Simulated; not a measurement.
# V2H: from a trial structure to a relaxed crystal

The calculation used an electronic-structure code, DFT PBE, scalar-relativistic, plane waves, PAW. Cutoff 420 eV, Γ-centred k mesh, Gaussian smearing, no spin polarisation in the final step.

The start puts V2H on the MoSi2 (C11b) structure type (I4/mmm, No. 139), with H in place of Mo, V in place of Si, at a guessed volume.

```
V H
1.0
    -1.41957    1.41957    3.48239
     1.41957   -1.41957    3.48239
     1.41957    1.41957   -3.48239
V H
2 1
Direct
  0.66500 0.66500 0.00000
  0.33500 0.33500 0.00000
  0.00000 0.00000 0.00000
```

Cell and atoms relax at zero pressure; the relaxation can't lower the symmetry of the start. After a coarse first stage the cell is made exact in the group found at 0.06 Å.

Energies over the elements count from the elements' standard structures at the same level (H₂ as a molecule), with no empirical corrections.

(1) What does it relax into?

(2) What are its volume, energy, density and gap?

Results:

(1) It keeps I4/mmm (No. 139), but not the shape of the type it started on. Conventional cell: a = 2.486 Å, c = 9.552 Å. Around V lie 4 H at 2.18 Å, 5 V at 2.49–2.56 Å and 4 V at 2.83 Å; H has 8 V at 2.18 Å and 4 H at 2.49 Å.

Space group I4/mmm (No. 139). a = 2.486 Å, b = 2.486 Å, c = 9.552 Å, α = 90.00°, β = 90.00°, γ = 90.00°
```json
{"atom": "V", "site": "4e", "symmetry": "4mm", "x": "0.5000", "y": "0.5000", "z": "0.1342"}
{"atom": "H", "site": "2a", "symmetry": "4/mmm", "x": "0.0000", "y": "0.0000", "z": "0.0000"}
```

(2) The volume per atom is 9.84 Å³. The density is 5.79 g/cm³, the energy over the elements is 0.27 eV/atom and the gap on the 26×26×26 mesh is 0 eV (a metal).

The final run used a 26×26×26 mesh on its 3-atom cell and 0.10 eV smearing. The k mesh leaves about 4 meV/atom of noise in metals. Symmetry constrained the relaxation, so the result can be a saddle point. The steps took roughly 2.8 core-minutes in all.